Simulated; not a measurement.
# An Al vacancy and an O vacancy, 3.23 Å apart on the ideal sites in corundum Al2O3, 118 atoms, charge 0

All numbers come from an electronic-structure code (PAW, plane waves, no spin–orbit coupling) at the single k point (¼, ¼, ¼) without its symmetry partners. The atoms were relaxed with PBEsol in a fixed cell; other functionals are single points on those atoms unless said otherwise. The valence top and gap of the host come from its small cell on a dense mesh, with the band extrema sought between the mesh points, lined up by the mean potential, PBEsol gap 6.03 eV, r²SCAN gap 7.03 eV.

Cell: a = 9.548 Å, b = 9.548 Å, c = 13.014 Å, α = 90.00°, β = 90.00°, γ = 120.00°.

Nearest atoms after relaxation, from the placed atom (for vacancies from the middle of the vacant sites): O at 1.49 Å, O at 1.82 Å, Al at 1.82 Å, O at 1.93 Å, Al at 2.30 Å, Al at 2.48 Å, O at 2.56 Å, O at 3.02 Å.

Chemical potentials μ are those of reference phases of the elements at zero temperature by the same functional (the usual solids, diamond for C, grey Sn, and the molecules H2, N2, O2, F2, Cl2, Br2 and S8).

| functional | E(defect) − E(host) − Σ nμ + q·E_VBM (eV) | monopole (eV) | alignment (eV) | formation energy at E_F = VBM (eV) | moment (μB) | wall time, shared host |
| --- | --- | --- | --- | --- | --- | --- |
| PBEsol | 14.13 | 0.00 | 0.00 | 14.13 | 1.0 | 10 s on NVIDIA GB200 (relaxation) |
| r²SCAN | 14.93 | 0.00 | 0.00 | 14.93 | 1.0 | 7.2 s on NVIDIA GB200 |

r²SCAN one-electron levels near the gap (the ten most localised at most), from the host's valence top:

```tsv
level (eV)	spin	filling	atoms sharing it	element of the atom with most weight
0.13	up	1.00	10.2	O
0.28	up	1.00	5.6	O
0.32	up	1.00	6.9	O
0.37	down	1.00	10.9	O
0.38	up	1.00	9.7	O
0.44	down	1.00	8.3	O
0.52	down	1.00	8.5	O
0.63	down	1.00	8.2	O
0.75	down	0.00	8.5	O
4.32	up	0.00	10.9	Al
```

PBEsol tends to spread a hole over several anions where a hybrid would trap it on one, and single points on PBEsol atoms lack that distortion.

All elements are taken at their own reference at once; growth conditions shift these energies, within the limits that competing phases set.

One k point and a cell of this size can leave errors of several tenths of an eV in such numbers.
